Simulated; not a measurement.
# 17O NMR of the central transition in Ta2O5

Cell: a structure deposited in the COD, its atoms then relaxed with PBE in this cell.

Space group Pccm (No. 49); a = 3.6770, b = 6.2170, c = 7.7940 Å.

```csv
site,Wyckoff,site symmetry,x,y,z
Ta1,2b,..2/m,0.5000,0.5000,0.5000
Ta3,2a,..2/m,0.0000,0.0000,0.5000
O5,4q,..m,0.9986,0.6780,0.5000
O9,2h,222,0.5000,0.5000,0.7500
O11,2d,..2/m,0.5000,0.0000,0.5000
O13,2e,222,0.0000,0.0000,0.7500
```

One atom of each set is listed.

The numbers come from a DFT calculation (PBEsol, plane waves and PAW, scalar-relativistic, 420 eV cutoff, Γ-centred 7×4×3 k-points, Fermi–Dirac smearing 0.02 eV).

17O has I = 5/2 and Q = -25.58 mb (Pyykkö 2018); at 11.7 T its Larmor frequency is ν₀ = 67.6 MHz. Only the quadrupole interaction is simulated: positions count from each site's isotropic chemical shift, and J coupling is left out, as are shift anisotropy and dipolar coupling, which fast spinning averages.

(1) What does the 17O spectrum (fast magic-angle spinning) show for each site?

Results:

(1) 

```
site                 first shell  C_Q (MHz)     η  P_Q (MHz)  δ_QIS (ppm)  breadth (kHz)
  O5         3 Ta at 2.00–2.15 Å      -3.84  0.52       4.01        -21.1           3.31
  O9  2 Ta at 1.95 Å, angle 180°       1.55  0.88       1.74        -4.00          0.605
 O11  2 Ta at 1.84 Å, angle 180°      -4.40  0.08       4.41        -25.5           3.79
 O13  2 Ta at 1.95 Å, angle 180°       1.40  0.34       1.43        -2.67          0.416
```

δ_QIS = −(ν_Q²/30ν₀²)[I(I+1) − 3/4](1 + η²/3) × 10⁶ ppm with ν_Q = 3|C_Q|/[2I(2I−1)]; it falls as 1/B₀² in ppm, and the breadth as 1/B₀ in kHz.

At this cell the PBEsol pressure is 2.3 GPa (principal stresses up to 11 GPa in size), so it isn't the equilibrium cell of PBEsol. This high-symmetry form of Ta2O5 is unstable when cold, to bending of the straight metal–oxygen–metal chains of this idealised model. The symmetry of the cell holds that distortion back, wholly or in part, and it would change the field gradients, the more the larger the distortion. Without spin–orbit coupling the gradients at and beside Ta can be off by some per cent, at some sites by more. With a gap of 0.4 eV on this mesh, the gradients can still move by some per cent as the k-mesh gets denser.

Hardware: 4 threads of Arm Neoverse V1 (aarch64; 8 cores open to the job, memory cap 8.0 GiB, no GPU), a shared host with a load of 0.3 a core. Wall time 8.5 s, CPU time 31 s, peak memory 0.77 GiB.
